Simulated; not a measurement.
# Kick test of a cell of ScH3

The cell was found from a structure generator's guess, not taken from experiment.

Method: DFT PBE, scalar-relativistic, plane waves, PAW. Plane waves to 420 eV, a k mesh through Γ of 12×12×12 on the computed 8-atom cell and Gaussian smearing (0.10 eV); no spin polarisation.

The cell below (8 atoms, space group P6_3/mmc (No. 194)) is relaxed within its symmetry.

```
CELL_PARAMETERS angstrom
4.51403 0.00000 0.00000
-2.25701 3.90926 0.00000
0.00000 0.00000 3.39714
ATOMIC_POSITIONS crystal
Sc 0.33333 0.66667 0.75000
Sc 0.66667 0.33333 0.25000
H 0.81781 0.18219 0.75000
H 0.36439 0.18219 0.75000
H 0.18219 0.81781 0.25000
H 0.63561 0.81781 0.25000
H 0.81781 0.63561 0.75000
H 0.18219 0.36439 0.25000
```

For the test it was strained at random (σ = 1.5 % a component), the atoms were moved at random (σ = 0.15 Å), and all was relaxed again on a coarse 6×6×6 mesh (in the run’s order of axes) with 0.20 eV smearing, with no symmetry imposed.

**Question.** Is the structure stable against such a distortion?

**Answer.** It doesn't return. The energy falls by 102 meV/atom on that mesh, the volume changes by 21.7 %, and the end has space group P6_3/m (No. 176) at a loose tolerance. Relaxed again on a 6×6×8 mesh with 0.02 eV smearing, the new structure lies 100 meV/atom below the first (mesh in the axes of the run's cell; the cell below is made exact in the group named). Space group P6_3/m (No. 176), hexagonal, a = 5.141 Å, c = 3.192 Å. Around Sc lie 9 H at 2.02–2.05 Å; H is surrounded by 3 Sc at 2.02–2.05 Å, 4 H at 2.22–2.28 Å and 4 H at 2.49 Å.

```cif
data_structure
_symmetry_space_group_name_H-M 'P 1'
_symmetry_Int_Tables_number 1
_cell_length_a 5.1407
_cell_length_b 5.1407
_cell_length_c 3.1920
_cell_angle_alpha 90.000
_cell_angle_beta 90.000
_cell_angle_gamma 120.000
_cell_volume 73.05
loop_
_atom_site_label
_atom_site_type_symbol
_atom_site_fract_x
_atom_site_fract_y
_atom_site_fract_z
_atom_site_occupancy
Sc1 Sc 0.33333 0.66667 0.75000 1
Sc2 Sc 0.66667 0.33333 0.25000 1
H1 H 0.68248 0.09199 0.75000 1
H2 H 0.40951 0.31752 0.75000 1
H3 H 0.31752 0.90801 0.25000 1
H4 H 0.59049 0.68248 0.25000 1
H5 H 0.90801 0.59049 0.75000 1
H6 H 0.09199 0.40951 0.25000 1
```

Wall time of the runs with 8 atoms in the input, where recorded: PBE single point, 1.6 s; PBE cell relaxation (3 runs), 12 s to 2.3 min each. They ran on one thread of Arm Neoverse V2. Launch command: `dft run input.yaml --threads 1 --pin off --max-ram 2048MiB --backend cpu --events-out ev --progress --plain --runs-dir out`. Each time covers all that its run computed. The hosts were shared, and the program was a development build.
